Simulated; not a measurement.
# Two states of TiHS₂

```
Ti S H
1.0
     5.88030    0.00000    0.00000
     0.00000    5.19689    0.00000
     0.00000    0.00000    3.57573
Ti S H
2 4 2
Direct
  0.00000 0.25600 0.00000
  0.50000 0.74400 0.50000
  0.36400 0.46900 0.00000
  0.86400 0.53100 0.50000
  0.66700 0.00300 0.00000
  0.16700 0.99700 0.50000
  0.52750 0.21100 0.00000
  0.02750 0.78900 0.50000
```

The numbers come from plane-wave PAW DFT: r2SCAN, with U_eff = 2.42 eV on Ti d (atomic projectors), 500 eV, 3×4×5 Γ-centred k points, tetrahedron occupations. Nothing was relaxed.

State A: Ti1 up, Ti2 up (collinear spin). State B: Ti1 up, Ti2 down (collinear spin).

Task: Which state is lower, and how do they differ?

Result: State A is lower by 10.5 meV an atom at zero smearing.

```tsv
state	free energy (meV/atom)	largest moment in a small sphere (μB)	net moment (μB/cell)	gap on mesh (eV)	pressure (GPa)	largest force (eV/Å)
A	0.0	0.81	2.00	0.11	20.5	2.36
B	10.5	0.69	0.00	0.13	21.0	2.41
```

Origin: a known structure type with other elements, at an estimated volume, so it need not be a known compound. Caveats: empty levels are not fully converged; the state breaks the symmetry of the cell; atoms or cell far from equilibrium; forces and stress under tetrahedra may miss the slope of the energy; an odd or shifted mesh can miss the band edges, so this level's true gap may be smaller.

Timing: of two timed runs behind this (inputs of 8 atoms), the shorter took 2.2 min of wall time and the longer 7.6 min, on one thread (processor not recorded). The program was a development build.
